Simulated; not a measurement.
Theory: DFT PBE, scalar-relativistic, plane waves, PAW. Settings: cutoff 420 eV, Γ-centred meshes spaced at most about 0.3 Å⁻¹ (2π included), Gaussian smearing. No spin polarisation.

Temperature and zero-point effects are left out.

Two relaxed structures of Zn2CdO3:

A.

```xyz
12
Lattice="3.3744 0.0000 0.0000 -1.6872 2.9223 0.0000 0.0000 0.0000 16.7059" Properties=species:S:1:pos:R:3 pbc="T T T"
Zn    0.0000    1.9482   16.6264
Zn    0.0000    1.9482    5.6832
Zn    1.6872    0.9741    8.2735
Zn    1.6872    0.9741   14.0361
Cd    0.0000    1.9482   11.1993
Cd    1.6872    0.9741    2.8464
O     0.0000    1.9482    1.8903
O     0.0000    1.9482    7.6713
O     0.0000    1.9482   13.4305
O     1.6872    0.9741    5.0776
O     1.6872    0.9741   10.2432
O     1.6872    0.9741   16.0242
```

B.

```xyz
6
Lattice="3.3585 0.0000 0.0000 -1.6792 2.9085 0.0000 0.0000 0.0000 8.4173" Properties=species:S:1:pos:R:3 pbc="T T T"
Zn    1.6792    0.9695    2.9079
Zn    0.0000    1.9390    5.5242
Cd    0.0000    0.0000    0.0553
O     0.0000    0.0000    2.2773
O     1.6792    0.9695    4.8944
O     0.0000    1.9390    7.4884
```

**Question.** Which is lower in energy, and by how much?

**Answer.** A is lower, by 7 meV/atom. A has Zn and Cd ordered on wurtzite sites, space group P6_3mc (No. 186), 13.7 Å³/atom and a gap of 0.16 eV on its mesh; B has Zn and Cd ordered on zinc blende sites, space group P3m1 (No. 156), 13.7 Å³/atom and a gap of 0.11 eV. In A, around Zn on its first site lie 4 O at 1.97–2.04 Å; Cd has 4 O at 2.17–2.23 Å; O on its first site has 1 Zn at 1.97 Å and 3 Cd at 2.17 Å; 3 more sites not described. In B, around Zn on its first site lie 4 O at 1.99–2.04 Å; around Cd lie 4 O at 2.17–2.22 Å; O on its first site has 3 Zn at 2.04 Å and 1 Cd at 2.22 Å; 3 more sites not described. Both come from invented guesses. The lowest form computed isn't among them: it has Zn and Cd ordered on zinc blende sites, space group I-4m2 (No. 119), 13.7 Å³/atom and lies 14 meV/atom below the best shown. Checks on B: no imaginary mode at Γ (other wave vectors untested).

Kohn–Sham gaps at this level usually fall short of measured ones. Cells relaxed within their symmetry can be saddle points. Some structure types and database cells were kept out of the candidates from the start, so a known form may be missing.
